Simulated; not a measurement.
GdIn: In vacancy

All numbers are calculated (PBEsol, collinear spin, no spin-orbit coupling; PAW set soft_2, 420 eV, k-mesh 4×4×4), not measured.

The relaxed host crystal (no gap at this level of theory):

```
Gd In
1.0
     3.74052    0.00000    0.00000
     0.00000    3.74052    0.00000
     0.00000    0.00000    3.74052
Gd In
1 1
Direct
  0.00000 0.00000 0.00000
  0.50000 0.50000 0.50000
```

Supercell of 16 atoms, rows of the matrix [[-2,0,0],[-1,2,0],[-1,0,-2]] times the cell vectors; In vacancy at (0.500, 0.500, 0.500) in fractions of the cell above. Atoms are relaxed at the host's cell, from a start shaken by 0.05 Å near the defect. The cell loses 1 of its 8 In, so this is a heavily defective crystal.

Nearest atoms to the empty In site: in the perfect crystal Gd 3.24 Å, Gd 3.24 Å, Gd 3.24 Å, Gd 3.24 Å, Gd 3.24 Å, Gd 3.24 Å, Gd 3.24 Å, Gd 3.24 Å; relaxed Gd 3.12 Å, Gd 3.12 Å, Gd 3.14 Å, Gd 3.16 Å, Gd 3.20 Å, Gd 3.22 Å, Gd 3.23 Å, Gd 3.24 Å.

```json
{"charge": "0", "moment of the cell (μB)": "58.96", "gap of the cell on the mesh (eV)": "0.00"}
```

At charge 0 the unpaired electrons sit on atoms with moments (μB): 8 Gd of 7.11.

Formation energy of the neutral defect: 1.56 eV, taking atoms from and to the elements' standard states (no corrections for gases), so it belongs to those chemical potentials alone.

Caveats: Gd without a U keeps its half-filled shell, but its 4f levels lie too near the Fermi level; open f or d shells may hold a state above the lowest; small supercell, so energies and levels can be off by tenths of an eV; one random start near the defect, so other minima are possible.

Wall-clock times, where recorded: PBEsol cell relaxation (2 atoms), 5.7 s; PBEsol single point (16 atoms), 46 s; PBEsol relaxation (15 atoms), 20 min. They ran on 8 threads of Arm Neoverse V1. Launch command: `dft run input.yaml --threads 8 --pin off --max-ram 14336MiB --backend cpu --events-out ev --progress --plain --runs-dir out`. Each time covers all that its run computed. The machines were shared, and the program was a development build.
